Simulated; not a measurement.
## Relaxing lead (omega (AlB2-type))

These are results of DFT, RPBE, plane waves (420 eV) with PAW, scalar-relativistic, not measurements. The PAW files were generated under PBE, with cores re-solved for the functional.

k-point mesh 7×7×9, Fermi-Dirac smearing 0.1 eV, no spin polarisation. Cell and atoms relax.

Starting structure:

```yaml
crystal:
  lattice:
    - [5.5548514655, 0.0, 0.0]
    - [-2.7774257328, 4.8106424834, 0.0]
    - [0.0, 0.0, 3.4051239484]
  atoms:
    - { symbol: Pb, position: [0.0, 0.0, 0.0] }
    - { symbol: Pb, position: [0.3333333333, 0.6666666667, 0.5] }
    - { symbol: Pb, position: [0.6666666667, 0.3333333333, 0.5] }
hamiltonian:
  xc: rpbe
  pseudopotentials:
    kind: paw
    paw:
      Pb: "pseudopotentials/Pb.paw"
basis:
  ecutwfc: 420
  fft_grid_basis: typed
kpoints:
  mp_grid: { grid: [7, 7, 9], shift: [0, 0, 0] }
magnetization:
  spin_polarized: false
scf:
  occupations: { method: fermi_dirac, width: 0.1 }
relax:
  max_steps: 60
  f_tol: 0.01
  cell: {}
```

The pressure at the start is 4.3 GPa. By how much does the volume change?

From 30.33 to 33.56 Å³ per atom, 10.6 %. The final cell has a = 5.776 Å, c = 3.485 Å (c/a = 0.603).

How much energy does the relaxation gain?

39.5 meV per atom.

Time and hardware: the RPBE relaxation behind this (3 atoms in its input) took 15 s (wall time) on 2 threads (processor not recorded). The program was a development build.
